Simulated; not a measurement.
Level of theory: DFT PBE, scalar-relativistic, plane waves, PAW. Cutoff 420 eV, Γ-centred meshes of about 0.25 Å⁻¹ or finer for metals and 0.3 Å⁻¹ for insulators (2π included), Gaussian smearing. No spin polarisation.

Relaxed structures of K3Li3P2, with energies over the first row. Coordination counts K or Li atoms around P (for each partner element, those within 1.25 times its shortest distance or 1.15 times the sum of covalent radii, where it is the nearest in units of that sum or under 1.3; a plus sign parts groups by distance over the sum of covalent radii; a slash parts the counts of unlike sites).

```json
{"#": "1", "form": "R-3m", "sites": "K 3b, 6c; Li 9e; P 6c", "V (Å³/atom)": "27.0", "coordination": "P 7+3", "ΔE (meV/atom)": "0"}
{"#": "2", "form": "R32", "sites": "K 9d; Li 9e; P 6c", "V (Å³/atom)": "32.5", "coordination": "P 9", "ΔE (meV/atom)": "73"}
{"#": "3", "form": "Fmm2", "sites": "K 8b, 4a; Li 8d, 4a; P 8d", "V (Å³/atom)": "38.3", "coordination": "P 6", "ΔE (meV/atom)": "86"}
{"#": "4", "form": "P-62m", "sites": "K 3g; Li 3f; P 2c", "V (Å³/atom)": "33.9", "coordination": "P 3+6", "ΔE (meV/atom)": "116"}
```

A further structure, relaxed alike:

```xyz
8
Lattice="2.1893 1.2640 14.7385 -2.1893 1.2640 14.7385 0.0000 -2.5280 14.7385" Properties=species:S:1:pos:R:3 pbc="T T T"
K     0.0000    0.0000    9.4976
K     0.0000    0.0000   33.2884
K     0.0000    0.0000   29.0355
Li    0.0000    0.0000    6.4832
Li    0.0000    0.0000   36.6394
Li    0.0000    0.0000   16.3999
P     0.0000    0.0000    1.6075
P     0.0000    0.0000   21.8032
```

Q: Where does it fall in the ranking, and at what energy?

A: It falls between rows 1 and 2, 42 meV/atom above row 1, with space group R3m (No. 160) and 30.6 Å³/atom. Counting K or Li atoms around P, this cell has P 9/9+3 and row 1 has P 7+3. Around K on its first site lie 1 Li at 3.01 Å, 3 Li at 3.44 Å, 3 P at 3.51 Å and 6 K at 4.38 Å; K on its second site has 4 Li at 3.32–3.35 Å, 3 P at 3.35 Å, 3 Li at 3.68 Å, 3 P at 4.12 Å and 7 K at 4.25–4.38 Å; around Li on its first site lie 3 P at 2.59 Å, 3 Li at 2.62 Å, 1 K at 3.01 Å and 3 K at 3.68 Å; P on its first site is surrounded by 3 Li at 2.53 Å and 6 K at 3.25–3.35 Å; 4 more sites not described.

The k mesh leaves some 4 meV/atom of noise in the energy of each metallic cell. With atoms moved at random, row 1 and row 2 came back. Row 3, row 4 and the further cell had no clear such test and can be saddle points.

Wall-clock times, where recorded: PBE cell relaxation (5 runs, 8 atoms), 48 s to 6.3 min each on one thread; PBE phonon run, 20 min on 3 threads. They ran on Arm Neoverse V2. Launch command of the longest: `dft run input.yaml --threads 3 --pin off --max-ram 7680MiB --backend cpu --events-out ev --progress --plain --runs-dir out`. Each time covers all that its run computed. The hosts were shared, so the times are rough. The program was a development build.
